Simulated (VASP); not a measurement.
# Si3Ge (P-4m2) in VASP: further runs, part 2 of 2

VASP 6.6.1. Earlier steps stand in the parts before.

## Step 3: Single point, PBE (uniaxial_z strain +5.1%)

Contents of INCAR:

```
PREC = Accurate
ENCUT = 520
EDIFF = 1E-7
ISMEAR = -1
SIGMA = 0.02
LREAL = F
LASPH = T
NELM = 100
ALGO = Fast
ISIF = 2
LWAVE = F
LCHARG = F
GGA = PE
NBANDS = 21
```

Contents of KPOINTS:

```
Automatic mesh
0
Gamma
  6 6 6
```

Contents of POSCAR:

```
Si3Ge
1.0
    3.8880966177      0.0000000000      0.0000000000
    0.0000000000      3.8880966177      0.0000000000
    0.0000000000      0.0000000000      5.7611516836
Si Ge
3 1
Direct
    0.5000000000      0.0000000000      0.7548774920
    0.5000000000      0.5000000000      0.0000000000
    0.0000000000      0.5000000000      0.2451225080
    0.0000000000      0.0000000000      0.5000000000
```

Potentials or basis: VASP PAW PBE potentials, release 64 (Si, Ge_d).

Command:

```
$ cat potpaw_PBE.64/Si/POTCAR potpaw_PBE.64/Ge_d/POTCAR > POTCAR
$ mpirun -np 1 vasp_std > vasp.out
```

OUTCAR:

```text
PREC = Accurate
   ENCUT = 520
   EDIFF = 1E-7
   ISMEAR = -1
   LREAL = F
   LASPH = T
   NELM = 100
   ISIF = 2
   GGA = PE

 ion  position               nearest neighbor table
   1  0.500  0.000  0.755-   2 2.40   2 2.40   4 2.44   4 2.44
   2  0.500  0.500  0.000-   1 2.40   3 2.40   1 2.40   3 2.40
   3  0.000  0.500  0.245-   2 2.40   2 2.40   4 2.44   4 2.44
   4  0.000  0.000  0.500-   1 2.44   3 2.44   3 2.44   1 2.44

  LATTYP: Found a simple tetragonal cell.
[... 776 lines left out ...]
  FORCE on cell =-STRESS in cart. coord.  units (eV):
  Direction    XX          YY          ZZ          XY          YZ          ZX
  --------------------------------------------------------------------------------------
  -------------------------------------------------------------------------------------
  Total       -0.2516270     -0.2516270     -2.8422584      0.0000000      0.0000000      0.0000000
  in kB       -4.6289708     -4.6289708    -52.2866396      0.0000000      0.0000000      0.0000000
  external PRESSURE =     -20.5148604 kB  Pullay stress =       0.0000000 kB

 VOLUME and BASIS-vectors are now :
 -----------------------------------------------------------------------------
  energy-cutoff  :      520.00
  volume of cell :       87.09
      direct lattice vectors                 reciprocal lattice vectors
     3.888096618  0.000000000  0.000000000     0.257195255  0.000000000  0.000000000
     0.000000000  3.888096618  0.000000000     0.000000000  0.257195255  0.000000000
     0.000000000  0.000000000  5.761151684     0.000000000  0.000000000  0.173576405

 POSITION                                       TOTAL-FORCE (eV/Angst)
 -----------------------------------------------------------------------------------
      1.94405      0.00000      4.34896         0.000000      0.000000      0.080509
      1.94405      1.94405      0.00000        -0.000000      0.000000      0.000000
      0.00000      1.94405      1.41219         0.000000     -0.000000     -0.080509
      0.00000      0.00000      2.88058         0.000000     -0.000000      0.000000
 -----------------------------------------------------------------------------------
    total drift:                                0.000000      0.000000      0.000000

  FREE ENERGIE OF THE ION-ELECTRON SYSTEM (eV)
  ---------------------------------------------------
  free  energy   TOTEN  =       -20.6584938754 eV

  energy  without entropy=      -20.6584826427  energy(sigma->0) =      -20.65848826
```

Wall time 72 s (1 thread of Intel Xeon Platinum 8259CL at 2.50GHz (Skylake/Cascade Lake), shared host); peak memory 0.23 GiB.

What came out:

- Free energy: -20.6585 eV
- Pressure: -2.1 GPa
- Largest force: 0.081 eV/Å
- Band gap on the k mesh: 0.23 eV, indirect (least direct gap 0.84 eV)

Forces on the atoms (eV/Å):
```
Si   0.000  0.000  0.081
Si   0.000  0.000  0.000
Si   0.000  0.000 -0.081
Ge   0.000  0.000  0.000
```

Stress tensor (GPa, compression positive):
```
-0.46  0.00  0.00
 0.00 -0.46  0.00
 0.00  0.00 -5.23
```

Levels at points of the mesh, in eV from the valence-band top:
```csv
k point,band 9,band 10,band 11,band 12,band 13,band 14,band 15,band 16,band 17,band 18
"(0.00, 0.00, 0.00)",-2.68,-2.68,-0.37,0.00,0.00,0.84,1.00,1.81,2.35,2.35
"(0.50, 0.00, 0.00)",-5.65,-3.89,-3.82,-1.35,-1.06,2.30,2.62,4.42,4.49,4.59
"(0.50, 0.50, 0.00)",-7.75,-3.06,-2.99,-2.99,-2.94,0.23,0.65,0.65,0.81,8.97
"(0.00, 0.00, 0.50)",-3.91,-1.90,-1.90,-1.65,-1.65,1.10,1.41,2.96,3.00,5.26
"(0.50, 0.00, 0.50)",-6.85,-1.55,-1.52,-1.28,-0.95,0.59,1.10,2.98,3.41,3.52
"(0.50, 0.50, 0.50)",-7.63,-3.77,-3.77,-3.77,-3.72,3.74,3.88,3.88,3.94,4.06
```

## Step 4: Single point, PBE (hydrostatic strain +3.9%)

Contents of INCAR:

```
ALGO = Fast
EDIFF = 1E-6
ENCUT = 520
GGA = PE
ISIF = 2
ISMEAR = -1
LASPH = True
LCHARG = False
LREAL = False
LWAVE = False
NBANDS = 21
NELM = 100
PREC = Accurate
SIGMA = 0.02
```

Contents of KPOINTS:

```
k-points
0
Gamma
  6 6 6
```

Contents of POSCAR:

```
Si3Ge
1.0
    4.0389547665      0.0000000000      0.0000000000
    0.0000000000      4.0389547665      0.0000000000
    0.0000000000      0.0000000000      5.6964442879
Si Ge
3 1
Direct
    0.5000000000      0.0000000000      0.7551083715
    0.5000000000      0.5000000000      0.0000000000
    0.0000000000      0.5000000000      0.2448916285
    0.0000000000      0.0000000000      0.5000000000
```

Command:

```
$ cat potpaw_PBE.64/Si/POTCAR potpaw_PBE.64/Ge_d/POTCAR > POTCAR
$ mpirun -np 1 vasp_std > vasp.out
```

Run time: 71 s. Hardware: 1 thread of Intel Xeon Platinum 8259CL at 2.50GHz (Skylake/Cascade Lake), shared host; peak memory 0.23 GiB.

The run converged. Its results:

- Free energy: -20.5425 eV
- Pressure: -6.3 GPa
- Largest force: 0.072 eV/Å
- Band gap on the k mesh: 0.58 eV, indirect (least direct gap 0.80 eV)

Forces in eV/Å, atoms in the order of the input:
```
Si   0.000  0.000  0.072
Si   0.000  0.000  0.000
Si   0.000  0.000 -0.072
Ge   0.000  0.000  0.000
```

Levels at points of the mesh, in eV from the valence-band top:
```tsv
k point	band 11	band 12	band 13	band 14	band 15	band 16
(0.00, 0.00, 0.00)	-0.01	0.00	0.00	0.80	0.96	1.31
(0.50, 0.00, 0.00)	-3.29	-1.39	-1.11	2.05	2.33	4.41
(0.50, 0.50, 0.00)	-2.59	-2.59	-2.52	0.58	0.99	0.99
(0.00, 0.00, 0.50)	-1.85	-1.59	-1.59	1.02	1.32	2.96
(0.50, 0.00, 0.50)	-1.15	-1.11	-0.99	0.60	1.00	3.25
(0.50, 0.50, 0.50)	-3.40	-3.39	-3.36	4.21	4.22	4.31
```

## Step 5: Summary

| level | cell | k mesh | smearing | exchange at q = 0 | grid for exact exchange (PRECFOCK) | screening parameter | gap on the mesh (eV) | pressure (GPa) | largest force (eV/Å) |
| --- | --- | --- | --- | --- | --- | --- | --- | --- | --- |
| HSE06 | uniaxial_z strain +5.1% | 4 × 4 × 4 | gaussian 0.01 eV | truncated | Normal | 0.2079 1/A | 0.79 | -4.2 | 0.04 |
| PBE | uniaxial_z strain +5.1% | 6 × 6 × 6 | fermi-dirac 0.02 eV | - | - | - | 0.23 | -2.1 | 0.08 |
| PBE | hydrostatic strain +3.9% | 6 × 6 × 6 | fermi-dirac 0.02 eV | - | - | - | 0.58 | -6.3 | 0.07 |

Alike in all rows: task single point; potentials or basis VASP PAW PBE potentials, release 64 (Si, Ge_d); no spin polarisation; cutoff (eV) 520.

Caveats: the PAW data sets were made with another functional, which shifts forces and pressure a little (some runs).

Absolute energies hang on the potentials; compare differences alone.
